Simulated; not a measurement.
# F started midway between two neighbours in 4H-SiC, 97 atoms, charge +1

The calculation used DFT, PBEsol, PAW, plane waves.

Command:

```sh
dft run in.yaml --threads 7 --pin off --max-ram 13300MiB --runs-dir r --events-out ev --progress --plain
```

The input less its lattice and atoms:

```yaml
crystal:
  symmetry: { detect: false }
kpoints:
  mp_grid: { grid: [1, 1, 1], shift: [0.25, 0.25, 0.25] }
hamiltonian:
  xc: pbesol
total_charge: 1
scf:
  occupations: { method: fermi_dirac, width: 0.01 }
relax:
  f_tol: 0.03
  max_steps: 80
  escape_saddle: false
  adjacent_minimum: "off"
output:
  forces: true
  eigenvalues: true
  populations: true
  charged_corrections: { epsilon: 9.7 }
```

Start:

```xyz
97
Lattice="9.2342 0.0000 0.0000 0.0000 10.6627 0.0000 0.0000 0.0000 10.0759" Properties=species:S:1:pos:R:3 pbc="T T T"
Si    0.0004    0.0147    5.0457
Si    3.0758   10.6618    5.0650
Si    1.5031    2.6248    5.0306
Si    9.2272    5.2551    5.0240
Si    6.1558    0.0184    5.0607
Si    4.6001    2.7004    5.0645
Si    2.7296    5.6259    5.1903
Si    1.5482    7.9401    5.0113
Si    7.7016    2.6797    5.0509
Si    6.1602    5.3229    5.0653
Si    4.6383    7.9452    5.0352
Si    7.7152    7.9396    5.0717
Si    9.2074    1.7996    2.4901
Si    3.0790    1.8063    2.5103
Si    1.5114    4.4549    2.5137
Si    9.2268    7.0930    2.5459
Si    6.1911    1.7656    2.4927
Si    4.6223    4.4418    2.5223
Si    3.0832    7.1028    2.5069
Si    1.5470    9.7834    2.5321
Si    7.6740    4.4229    2.4995
Si    6.1497    7.1060    2.5280
Si    4.6282    9.7718    2.5185
Si    7.7073    9.7994    2.4987
Si    1.5408    0.8923    7.5824
Si    9.2190    3.5282    7.5945
Si    4.6157    0.9052    7.5168
Si    3.0610    3.5630    7.5605
Si    1.5276    6.2055    7.5758
Si    0.0065    8.8755    7.5825
Si    7.6593    0.8600    7.5457
Si    6.1556    3.5788    7.5491
Si    4.5783    6.2405    7.5569
Si    3.0805    8.8912    7.5499
Si    7.6895    6.2316    7.5441
Si    6.1654    8.9242    7.5782
Si    0.0134    0.0162    0.0045
Si    3.0738   10.6576   10.0603
Si    1.5719    2.6879   10.0528
Si    9.2218    5.3135   10.0559
Si    6.1619   10.6417   10.0630
Si    4.6035    2.6478    0.0212
Si    3.1021    5.3082   10.0731
Si    1.5252    8.0056   10.0682
Si    7.6843    2.6841   10.0661
Si    6.1376    5.3076    0.0103
Si    4.5992    8.0057    0.0097
Si    7.6990    8.0098    0.0080
C     0.0672   10.6303    1.8912
C     3.0717    0.0176    1.9118
C     1.5431    2.6686    1.8562
C     0.0328    5.3199    1.8466
C     6.1969   10.6532    1.8626
C     4.6149    2.6285    1.8873
C     3.0844    5.3316    1.9014
C     1.5356    7.9962    1.8879
C     7.7212    2.6483    1.8785
C     6.1552    5.3154    1.9340
C     4.6323    8.0065    1.8968
C     7.7178    7.9888    1.8617
C     0.0059   10.6380    6.9377
C     3.0581    0.0079    6.9168
C     1.5119    2.6589    6.9472
C     0.0407    5.3181    6.9329
C     6.2035    0.0156    6.9222
C     4.5986    2.6565    6.9367
C     3.0715    5.3002    6.9304
C     1.5513    8.0206    6.9207
C     7.6933    2.6356    6.9308
C     6.1892    5.3217    6.9152
C     4.6013    8.0231    6.9003
C     7.6968    7.9858    6.9197
C     9.2259    1.7680    4.3805
C     3.0965    1.7813    4.4260
C     1.5880    4.4308    4.4070
C     9.2032    7.1027    4.3986
C     6.1371    1.7843    4.4225
C     4.9957    4.2305    4.2660
C     3.0557    7.1297    4.4179
C     1.5502    9.7789    4.4041
C     7.7127    4.4555    4.4243
C     6.1397    7.0878    4.3900
C     4.6470    9.7600    4.3914
C     7.6715    9.7617    4.4298
C     1.5463    0.8953    9.4444
C     0.0160    3.5618    9.4452
C     4.6200    0.8712    9.4681
C     3.0934    3.5577    9.4416
C     1.5448    6.2282    9.4711
C     9.2224    8.8926    9.4318
C     7.6877    0.8744    9.4460
C     6.1315    3.5542    9.4251
C     4.6114    6.2267    9.4787
C     3.0848    8.8869    9.4641
C     7.6906    6.2600    9.4566
C     6.1501    8.8851    9.4806
F     3.8084    4.9220    4.6963
```

Steps:

```tsv
step	energy less the first (eV)	largest force component (eV/Å)
start	0.000	11.281
1	-3.505	5.580
2	-4.184	1.621
3	-4.478	0.796
4	-4.631	0.476
5	-4.673	0.355
6	-4.690	0.200
7	-4.695	0.103
8	-4.696	0.030
9	-4.696	0.008
```

End:

```xyz
97
Lattice="9.2342 0.0000 0.0000 0.0000 10.6627 0.0000 0.0000 0.0000 10.0759" Properties=species:S:1:pos:R:3 pbc="T T T"
Si    0.0020    0.0150    5.0402
Si    3.0886    0.0167    5.0353
Si    1.5445    2.6814    5.0476
Si    9.1127    5.3517    5.0576
Si    6.1916   10.6023    5.0376
Si    4.7651    2.5064    5.0360
Si    2.6099    5.5913    5.2273
Si    1.4872    8.0676    5.0515
Si    7.7227    2.6454    5.0323
Si    6.2129    5.3797    5.0749
Si    4.6064    8.0077    5.0536
Si    7.6884    8.0083    5.0429
Si    0.0211    1.7764    2.5173
Si    3.1036    1.7810    2.5092
Si    1.5372    4.4531    2.5396
Si    0.0001    7.1114    2.5226
Si    6.1925    1.7403    2.4960
Si    4.7518    4.3899    2.3848
Si    3.0821    7.1004    2.5285
Si    1.5492    9.7819    2.5173
Si    7.7191    4.4412    2.4998
Si    6.1636    7.1084    2.5082
Si    4.6262    9.7713    2.5180
Si    7.7102    9.7670    2.5146
Si    1.5387    0.8996    7.5617
Si    9.2307    3.5639    7.5633
Si    4.6195    0.8844    7.5496
Si    3.0730    3.5578    7.5497
Si    1.4803    6.2588    7.6344
Si    9.2163    8.9082    7.5702
Si    7.6942    0.8954    7.5571
Si    6.1650    3.5586    7.5501
Si    4.5950    6.2467    7.5683
Si    3.0665    8.9021    7.5666
Si    7.6777    6.2455    7.5737
Si    6.1476    8.8925    7.5670
Si    0.0038    0.0092    0.0011
Si    3.0826    0.0044   10.0746
Si    1.5499    2.6741    0.0043
Si    9.2301    5.3347    0.0114
Si    6.1622   10.6569   10.0669
Si    4.6343    2.6468   10.0387
Si    3.0917    5.3250    0.0226
Si    1.5356    8.0121    0.0205
Si    7.7052    2.6670   10.0694
Si    6.1777    5.3435   10.0364
Si    4.6129    8.0000    0.0066
Si    7.6958    8.0046    0.0041
C     0.0110    0.0015    1.8874
C     3.0908    0.0022    1.8879
C     1.5592    2.6767    1.9021
C     0.0177    5.3381    1.8899
C     6.1708   10.6398    1.8751
C     4.6550    2.6204    1.8359
C     3.1312    5.3018    1.9451
C     1.5461    7.9959    1.9055
C     7.7162    2.6627    1.8835
C     6.2208    5.3498    1.8259
C     4.6167    7.9904    1.9001
C     7.7020    7.9953    1.8892
C     9.2323    0.0142    6.9276
C     3.0736    0.0110    6.9220
C     1.5383    2.6781    6.9283
C     9.2006    5.3495    6.9445
C     6.1592   10.6608    6.9230
C     4.6289    2.6756    6.9068
C     3.0181    5.3733    6.9886
C     1.5167    8.0157    6.9421
C     7.6994    2.6728    6.9173
C     6.1324    5.3472    6.9402
C     4.6027    8.0104    6.9329
C     7.6824    8.0107    6.9291
C     0.0286    1.7811    4.4097
C     3.1219    1.8083    4.4086
C     1.3543    4.4756    4.4428
C     9.2125    7.1169    4.4222
C     6.2537    1.6683    4.3908
C     5.0618    4.2051    4.2569
C     3.0349    7.1624    4.4311
C     1.5395    9.8112    4.4113
C     7.6552    4.4217    4.3950
C     6.1400    7.1179    4.4100
C     4.6206    9.7703    4.4138
C     7.7227    9.7530    4.4078
C     1.5443    0.8977    9.4560
C     0.0093    3.5615    9.4551
C     4.6240    0.8765    9.4318
C     3.0928    3.5566    9.4451
C     1.5380    6.2281    9.5036
C     9.2326    8.8945    9.4603
C     7.6983    0.8917    9.4486
C     6.1695    3.5579    9.4361
C     4.6160    6.2232    9.4560
C     3.0742    8.8887    9.4585
C     7.7078    6.2361    9.4453
C     6.1533    8.8809    9.4554
F     3.5996    4.4402    4.5433
```

The calculation finished and met its thresholds.

Time: 3.7 min of wall time on 7 threads of a Neoverse-V2 processor, on a host shared with other runs; peak host memory 2 GiB.

Q: How much energy did the relaxation gain, and which atom moved most?

A: 4.70 eV in 9 steps, from a start with small random displacements (neighbours that lie too close to an added atom are first pushed off); atom 97 (F) moved 0.55 Å, the median atom 0.04 Å (drift of the whole cell removed).

The one k point has no symmetry partners, which can distort the end along one axis.
